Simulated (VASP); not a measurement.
HgSe in VASP 6.6.1, single-point calculation

INCAR

```
ENCUT = 520
EDIFF = 1E-7
SIGMA = 0.02
GGA = PE
LASPH = .FALSE.
NSW = 0
NELM = 90
LWAVE = .FALSE.
LREAL = .FALSE.
LCHARG = .FALSE.
PREC = Normal
IBRION = -1
NBANDS = 16
ISIF = 2
ISMEAR = -1
```

KPOINTS

```
KPOINTS created by Atomic Simulation Environment
0
Gamma
8 8 8
0 0 0
```

POSCAR

```
Hg Se
 1.0000000000000000
    -0.0000000000000000    3.0926650971584833    3.0926650971584833
     3.0926650971584833    0.0000000000000000    3.0926650971584833
     3.0926650971584833    3.0926650971584833    0.0000000000000000
 Hg  Se
   1   1
Cartesian
  0.0000000000000000  0.0000000000000000  0.0000000000000000
  1.5463325485792414  1.5463325485792414  1.5463325485792414
```

The recommended PBE PAW datasets give the neutral cell 18 valence electrons.

Command

```
mpirun -np 1 vasp_std
```

OSZICAR

```
N       E                     dE             d eps       ncg     rms          rms(c)
DAV:   1     0.109985050529E+03    0.10999E+03   -0.84023E+03   928   0.990E+02
DAV:   2    -0.269201789193E+00   -0.11025E+03   -0.10220E+03  1104   0.239E+02
DAV:   3    -0.436248607994E+01   -0.40933E+01   -0.40825E+01  1096   0.468E+01
DAV:   4    -0.437937529895E+01   -0.16889E-01   -0.16888E-01  1216   0.316E+00
DAV:   5    -0.437946748570E+01   -0.92187E-04   -0.92186E-04  1136   0.206E-01    0.710E+00
DAV:   6    -0.408295132782E+01    0.29652E+00   -0.49215E-01  1368   0.976E+00    0.565E+00
DAV:   7    -0.407311098670E+01    0.98403E-02   -0.11356E-01  1016   0.237E+00    0.257E+00
DAV:   8    -0.407236050750E+01    0.75048E-03   -0.13467E-02  1072   0.139E+00    0.188E-01
DAV:   9    -0.407222883660E+01    0.13167E-03   -0.15032E-03  1120   0.543E-01    0.629E-02
DAV:  10    -0.407223394279E+01   -0.51062E-05   -0.15451E-04  1184   0.155E-01    0.318E-02
DAV:  11    -0.407225067940E+01   -0.16737E-04   -0.57839E-05  1128   0.748E-02    0.238E-02
DAV:  12    -0.407224904027E+01    0.16391E-05   -0.87179E-06  1120   0.397E-02    0.700E-03
DAV:  13    -0.407224906134E+01   -0.21071E-07   -0.69477E-07  1128   0.513E-03
   1 F= -.40722491E+01 E0= -.40721725E+01  d E =-.153220E-03
```

From OUTCAR

```
k-points           NKPTS =     29   k-points in BZ     NKDIM =     29   number of bands    NBANDS=     16

   NELECT =      18.0000    total number of electrons

   dimension x,y,z NGX =    24 NGY =   24 NGZ =   24
   dimension x,y,z NGXF=    48 NGYF=   48 NGZF=   48

  energy-cutoff  :      520.00
  volume of cell :       59.16
      direct lattice vectors                 reciprocal lattice vectors
     0.000000000  3.092665097  3.092665097    -0.161672856  0.161672856  0.161672856
     3.092665097  0.000000000  3.092665097     0.161672856 -0.161672856  0.161672856
     3.092665097  3.092665097  0.000000000     0.161672856  0.161672856 -0.161672856

 k-points in reciprocal lattice and weights: KPOINTS created by Atomic Simulation Env
   0.00000000  0.00000000  0.00000000       0.002
   0.12500000  0.00000000  0.00000000       0.016
   0.25000000  0.00000000  0.00000000       0.016
   0.37500000  0.00000000  0.00000000       0.016
   0.50000000  0.00000000  0.00000000       0.008
   0.12500000  0.12500000  0.00000000       0.012
   0.25000000  0.12500000  0.00000000       0.047
   0.37500000  0.12500000  0.00000000       0.047
   ...

 E-fermi :   1.2890

 k-point     1 :       0.0000    0.0000    0.0000
  band No.  band energies     occupation
      1     -11.8435      2.00000
      2      -5.6048      2.00000
      3      -5.6048      2.00000
      4      -5.6048      2.00000
      5      -4.9452      2.00000
      6      -4.9452      2.00000
      7       0.2737      2.00000
      8       1.2749      1.33752
      9       1.2749      1.33752
     10       1.2749      1.33751
     11       6.8257      0.00000
     12       6.8257      0.00000
     13       6.8257      0.00000
     14       9.6869      0.00000
     15      12.4944      0.00000
     16      12.4944      0.00000

 k-point     2 :       0.1250    0.0000    0.0000
  band No.  band energies     occupation
      1     -11.7845      2.00000
      2      -5.5773      2.00000
      3      -5.5773      2.00000
      4      -5.5741      2.00000
      5      -4.9470      2.00000
      6      -4.9470      2.00000
      7      -0.5666      2.00000
      8       1.1317      1.99923
      9       1.1317      1.99923
     10       1.8568      0.00000
     11       6.4824      0.00000
     12       7.0277      0.00000
     13       7.0277      0.00000
     14      10.6569      0.00000
     15      11.6909      0.00000
     16      11.6909      0.00000

 k-point     3 :       0.2500    0.0000    0.0000
  band No.  band energies     occupation
      1     -11.6378      2.00000
      2      -5.5165      2.00000
      3      -5.5165      2.00000
      4      -5.4327      2.00000
      5      -4.9420      2.00000
      6      -4.9420      2.00000
      7      -1.8711      2.00000
      8       0.8107      2.00000
      9       0.8107      2.00000
     10       2.3183      0.00000
     11       6.6402      0.00000
     12       7.3902      0.00000
     13       7.3902      0.00000
     14      10.8437      0.00000
     15      11.4016      0.00000
     16      11.4016      0.00000

 ...

  Total        0.7089906      0.7089906      0.7089906      0.0000000      0.0000000     -0.0000000
  in kB       19.2009340     19.2009340     19.2009340      0.0000000      0.0000000     -0.0000000
  external PRESSURE =      19.2009340 kB  Pullay stress =       0.0000000 kB

 POSITION                                       TOTAL-FORCE (eV/Angst)
 -----------------------------------------------------------------------------------
      0.00000      0.00000      0.00000         0.000000      0.000000      0.000000
      1.54633      1.54633      1.54633        -0.000000     -0.000000     -0.000000
 -----------------------------------------------------------------------------------
    total drift:                                0.000000      0.000000      0.000000

  FREE ENERGIE OF THE ION-ELECTRON SYSTEM (eV)
  ---------------------------------------------------
  free  energy   TOTEN  =        -4.0722490613 eV

  energy  without entropy=       -4.0720958415  energy(sigma->0) =       -4.07217245
```

It converged. Results: gap between bands v and c on the k mesh 0.00 eV; least direct gap on the k mesh 0.00 eV; pressure 1.9 GPa. Band v is the last that the valence electrons fill when counted band by band, and c is the next.

On sound settings PBE gives a gap of 0.00 eV on its mesh and a pressure of 1.9 GPa for the intended cell.

The run took about 8.5 s on one core of a shared host (Intel Xeon Platinum 8488C) and held 0.16 GiB at most.
